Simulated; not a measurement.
The system is TePt.

```
CELL_PARAMETERS angstrom
3.95488 0.00000 0.00000
-1.97744 3.42502 0.00000
0.00000 0.00000 3.85976
ATOMIC_POSITIONS crystal
Pt 0.00000 0.00000 0.00000
Te 0.66667 0.33333 0.50000
```

Measurements of this composition are mostly on another form, of space group No. 166.

Base run:

- Program: an electronic-structure code
- Functional: PBE
- Potentials or basis: built-in PAW
- Cutoff: 420 eV
- Density cutoff: 1680 eV
- k mesh: 8 × 8 × 7
- Occupations: fermi-dirac, width 0.05 eV
- Spin: no spin polarisation

Its results: band gap on the k mesh none (metal or under the smearing width); pressure -11.6 GPa.

**Question.** The run is repeated on the same cell with these changes: functional from PBE to r2SCAN; cutoff from 420 eV to 500 eV; density cutoff from 1680 eV to 2000 eV. What comes out?

**Answer.** Band gap on the k mesh none (metal or under the smearing width); pressure -13.3 GPa.

Caveats: the PAW data sets come from PBE, with cores solved anew for the run's functional, which leaves a small shift of forces and pressure (some runs).

Not every run made on this cell is shown here.

Wall time of the runs with 2 atoms in the input: PBE single point, 2.2 s on one thread of Intel Xeon at 2.3 GHz; r2SCAN band structure, 21 s on 2 threads of Arm Neoverse V1. Each time covers all that its run computed. The hosts were shared, so the times are rough. The program was a development build.
